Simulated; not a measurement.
Structures of Nb3B2: which is lowest?

Plane-wave DFT with scalar-relativistic PAW potentials, cutoff 420 eV, Γ-centred meshes chosen by cell and gap, Gaussian smearing with energies taken to zero width. Every cell was relaxed (cell and atoms) in a run of its own, within the symmetry of its start. Functional: PBE.

Relaxed structures (starts from databases or built by putting these elements on another compound's sites):
A. R-3m, 5 atoms in the computed cell, a = 3.229 Å, c = 22.899 Å; sites (symmetry × multiplicity) Nb -3m × 3 + 3m × 6, B 3m × 6; start: built
B. P-3m1, 5 atoms in the computed cell, a = 3.266 Å, c = 7.550 Å; sites (symmetry × multiplicity) Nb -3m. × 1 + 3m. × 2, B 3m. × 2; start: built

Problem. Rank them by energy. Could pressure change the order?

Solution.
| structure | group | E − E(lowest) (meV/atom) | V (Å³/atom) | gap on mesh (eV) |
| --- | --- | --- | --- | --- |
| A | R-3m | 0.0 | 13.79 | 0.00 |
| B | P-3m1 | 53 | 13.95 | 0.00 |

A is lowest, 53 meV/atom under B. The lowest is also the densest of these, so pressure wouldn't bring one of the others in at first order. Other structures may lie lower than all of these, and vibrations aren't counted.

Run times: of two timed runs behind this (PBE cell relaxation; inputs of 5 atoms), the shorter needed 58 s of wall time and the longer 1.9 min, on one thread of Arm Neoverse V1. Launch command: `dft run input.yaml --threads 1 --pin off --max-ram 2560MiB --backend cpu --events-out ev --progress --plain --runs-dir out`. The hosts were shared with other jobs. The program was a development build.
